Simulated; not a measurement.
## Two states of NiPdO4

```
Pd Ni O
1.0
    -2.60636    0.00529    2.62494
     2.58805    0.00556    2.60663
     0.00027    5.22095    0.01084
Pd Ni O
1 1 4
Direct
  0.00454 0.97859 0.00381
  0.50834 0.50037 0.50121
  0.99007 0.48216 0.24774
  0.48873 0.97681 0.74221
  0.00642 0.50487 0.74011
  0.51731 0.00123 0.26761
```

Single point with r2SCAN, with U_eff = 6.13 eV on Ni d (all-electron-ortho-atomic projectors). Cutoff 500 eV, PAW datasets, 5×5×4 (shifted by 0, 0.5, 0 steps) k mesh, gaussian filling (width 0.0328 eV).

State A: Ni2 up, O4 up, O5 up (collinear spin). State B: Ni2 down, O3 down, O4 up, O5 up, O6 down (collinear spin).

Q: Which state is lower, and how do they differ?

A: State B is lower by 13.5 meV an atom at zero smearing.

| state | free energy (meV/atom) | largest moment in a small sphere (μB) | net moment (μB/cell) | gap on mesh (eV) | pressure (GPa) | largest force (eV/Å) |
| --- | --- | --- | --- | --- | --- | --- |
| A | 13.5 | 1.89 | 3.13 | metal | -24.1 | 1.26 |
| B | 0.0 | 1.82 | 1.70 | metal | -22.2 | 1.17 |

Origin: a cell with a point defect, so it need not be a known compound. Caveats: another magnetic order, which this cell may not hold, can open a gap; the k mesh is coarse if the cell is a metal; atoms or cell far from equilibrium.

Run times: of two timed runs behind this (inputs of 6 atoms), the shorter took 3 min of wall time and the longer 3.7 min, on one thread (processor not recorded). Launch command: `dft run input.yaml --threads 1 --pin off --max-ram 2560MiB --backend cpu --events-out ev --progress --plain --runs-dir out`. The program was a development build.
